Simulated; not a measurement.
Level of theory: DFT PBE, scalar-relativistic, plane waves, PAW. All cells share a 420 eV cutoff and Γ-centred k meshes spaced about 0.3 Å⁻¹ or finer (0.25 for metals, 2π included). No spin polarisation in the final relaxations.

Each of these unrelaxed guesses is relaxed in cell and atoms within its symmetry. A guess keeps its type if space group and coordination stay and the shape of the cell changes little (axis ratios within about 15 %, angles within 6°); the volume may change.

1. Sn2Ge3

```
Sn Ge
1.0
     4.69000    0.00000    0.00000
    -2.34500    4.06166    0.00000
     0.00000    0.00000    5.70000
Sn Ge
2 3
Direct
  0.33333 0.66667 0.14900
  0.66667 0.33333 0.85100
  0.00000 0.00000 0.00000
  0.66667 0.33333 0.35200
  0.33333 0.66667 0.64800
```

2. SiF5

```
Si F
1.0
    -3.20000    3.20000    1.70000
     3.20000   -3.20000    1.70000
     3.20000    3.20000   -1.70000
Si F
1 5
Direct
  0.00000 0.00000 0.00000
  0.92000 0.24500 0.16500
  0.75500 0.92000 0.67500
  0.08000 0.75500 0.83500
  0.24500 0.08000 0.32500
  0.50000 0.50000 0.00000
```

**Question.** Which guesses survive the relaxation?

**Answer.** Guess 2 keeps its type.

| guess | kept | start group | end group | V start (Å³/atom) | V end | b/a and c/a, end over start | nearest neighbours start | nearest neighbours end |
| --- | --- | --- | --- | --- | --- | --- | --- | --- |
| 1 | no | P-3m1 | P-3m1 | 21.7 | 23.6 | 1.00, 1.99 | Ge 6/8, Sn 11 | Ge 6, Sn 6 |
| 2 | yes | I4/m | I4/m | 11.6 | 16.7 | 1.00, 0.92 | F 1/2, Si 6 | F 1/2, Si 6 |

Neighbours count within 15 % of an atom's shortest distance; end groups are read at 0.02 Å (0.05 Å in metals).

No dispersion correction is applied, so the spacing and binding between layers, chains or molecules are poorly described (SiF5 I4/m). In SiF5 I4/m an odd number of electrons in the primitive cell allows no gap without spin; a larger cell or a magnetic state could open one. A magnetic state wasn't ruled out in cells without spin, among them SiF5 I4/m. Cells relaxed within their symmetry can be saddle points.

In counts of neighbours, a slash parts the counts of unlike sites.

Cost: 4 of the runs behind this (PBE cell relaxation; inputs of 5 to 6 atoms) took 13 s to 7.2 min of wall time each, on one thread of AMD EPYC 9R45 (Zen 5) or Intel Xeon 6975P-C (Granite Rapids). Launch command: `dft run input.yaml --threads 1 --pin off --max-ram 2560MiB --backend cpu --events-out ev --progress --plain --runs-dir out`. The hosts were shared, and the program was a development build.
